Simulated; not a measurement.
Structure search for ZnSn2N2

Computed with DFT PBE, scalar-relativistic, plane waves, PAW. All cells share a 420 eV cutoff and Γ-centred k meshes spaced at most about 0.3 Å⁻¹ (about 0.25 or finer for metals, 2π included). No spin polarisation.

Energies over the elements count from the elements' standard structures at the same level (N₂ as a molecule), with no fitted energy shifts. The references include grey tin.

Temperature and zero-point effects are left out. Larger cells and other orderings weren't all tried, so the list isn't exhaustive. The k mesh leaves some 4 meV/atom of noise in the energy of each metallic cell. No dispersion correction is applied, so the spacing and binding between layers, chains or molecules are poorly described (R-3m at 19.2 Å³/atom, P-3m1 at 16.7 Å³/atom, R-3m at 17.7 Å³/atom, P6/mmm at 21.1 Å³/atom), and this can change margins and order among such cells. Kohn–Sham gaps at this level usually fall short of measured ones. The zero gap of C2, P-4m2, Ibam, P4_2/mmc, P-3m1 at 17.4 Å³/atom and others may come from the functional, which often closes small gaps.

Invented guesses and database cells were relaxed alike, and ends that match in structure were merged. ΔE counts from the first row. Coordination counts N atoms around Sn and Zn (those within 1.25 times the shortest such distance or 1.15 times the sum of covalent radii, 1.27 where that leaves under three; a plus sign parts nearer from farther groups; the shortest distance is added where it exceeds 1.18 times the sum of covalent radii; a slash parts the counts of unlike sites). The ends were matched against large subsets of the Crystallography Open Database and the Materials Project, so a missing match doesn't prove that a structure is unreported.

```
 #                                        reached from  type and space group  atoms  Å³/atom                                        coordination  ΔE (meV/atom)  gap on mesh (eV)       in databases
 1  a relaxed cell, shaken at random and relaxed again        R-3m (No. 166)      5     19.2                                          Zn 2, Sn 3              0              0.46           no match
 2  a relaxed cell, shaken at random and relaxed again            C2 (No. 5)      5     17.5                                          Zn 4, Sn 2              6              0.00           no match
 3                            a Materials Project cell       P-4m2 (No. 115)      5     18.1                                          Zn 4, Sn 2             36              0.00  Materials Project
 4                                         random cell         Cmmm (No. 65)      5     24.5                    Zn 2 from 2.6 Å, Sn 4 from 3.7 Å             56              0.00           no match
 5  a relaxed cell, shaken at random and relaxed again            Pm (No. 6)     10     18.7                                        Zn 1/3, Sn 3             71              0.22           no match
 6                 a cell proposed by chemical analogy         Ibam (No. 72)     10     17.5                                          Zn 4, Sn 2             83              0.00           no match
 7                 a cell proposed by chemical analogy       P-3m1 (No. 164)      5     16.7                               Zn 6 from 2.3 Å, Sn 3            116              0.22           no match
 8                 a cell proposed by chemical analogy        R-3m (No. 166)      5     17.7                               Zn 6 from 2.3 Å, Sn 3            121              0.51           no match
 9                                         random cell    P4_2/mmc (No. 131)     10     25.3                                          Zn 2, Sn 2            179              0.00           no match
10                                         random cell        R-3m (No. 166)      5     23.5                  Zn 6+6 from 3.6 Å, Sn 7 from 3.2 Å            213              0.00           no match
11                                LiNi2S2 type (P-3m1)       P-3m1 (No. 164)      5     17.4                             Zn 6 from 3.6 Å, Sn 3+1            241              0.00           no match
12                                         random cell         Cmmm (No. 65)      5     24.7  Zn 2+4 from 2.8 Å, Sn 4 from 2.9 Å/12+4 from 4.0 Å            282              0.00           no match
13                                         random cell        R-3m (No. 166)      5     19.3                                        Zn 2, Sn 1+3            306              0.49           no match
14                                         random cell         P4mm (No. 99)      5     18.8                                          Zn 1, Sn 4            401              0.00           no match
15                                         random cell      P4/mmm (No. 123)      5     23.1                               Zn 8 from 3.6 Å, Sn 4            616              0.00           no match
16                                         random cell      I4/mmm (No. 139)      5     17.4                                          Zn 4, Sn 2            693              0.00           no match
17                                         random cell      P6/mmm (No. 191)      5     17.4                               Zn 6 from 2.7 Å, Sn 2           1115              0.00           no match
18                                         random cell      P6/mmm (No. 191)      5     21.1                               Zn 6, Sn 6 from 4.0 Å           1247              0.00           no match
```

The lowest: Space group R-3m (No. 166), trigonal, a = 3.444 Å, c = 28.022 Å. Around Zn lie 2 N at 1.84 Å; Sn is surrounded by 3 N at 2.26 Å; around N lie 1 Zn at 1.84 Å and 3 Sn at 2.26 Å. Its energy over the elements is +0.241 eV/atom. A positive value: parting into the elements would lower its energy. It is an invented cell; the lowest one relaxed from a database has space group P-4m2 (No. 115) and lies 36 meV/atom higher.

```
Zn Sn N
1.0
     1.72199    0.99419    9.34053
    -1.72199    0.99419    9.34053
     0.00000   -1.98839    9.34053
Zn Sn N
1 2 2
Direct
  0.00000 0.00000 0.00000
  0.22942 0.22942 0.22942
  0.77058 0.77058 0.77058
  0.93438 0.93438 0.93438
  0.06562 0.06562 0.06562
```

The second: Space group C2 (No. 5), monoclinic, a = 4.742 Å, b = 4.852 Å, c = 7.671 Å, β = 97.6°. Zn is surrounded by 4 N at 2.04–2.08 Å; around Sn lie 2 N at 2.13–2.14 Å; around N lie 2 Zn at 2.04–2.08 Å and 2 Sn at 2.13–2.14 Å. Counting N atoms around Sn and Zn, the first has Zn 2, Sn 3 and the second has Zn 4, Sn 2. Shaken at random and relaxed again, row 14 falls into row 5, 0.33 eV/atom lower, so it is a saddle point or a shallow minimum. Shaken at random and relaxed again, row 3 falls into row 2, 30 meV/atom lower, so it is a saddle point or a shallow minimum. Cells without such a test can be saddle points. Some types were kept out of the candidates beforehand, so the set may lack a known form.
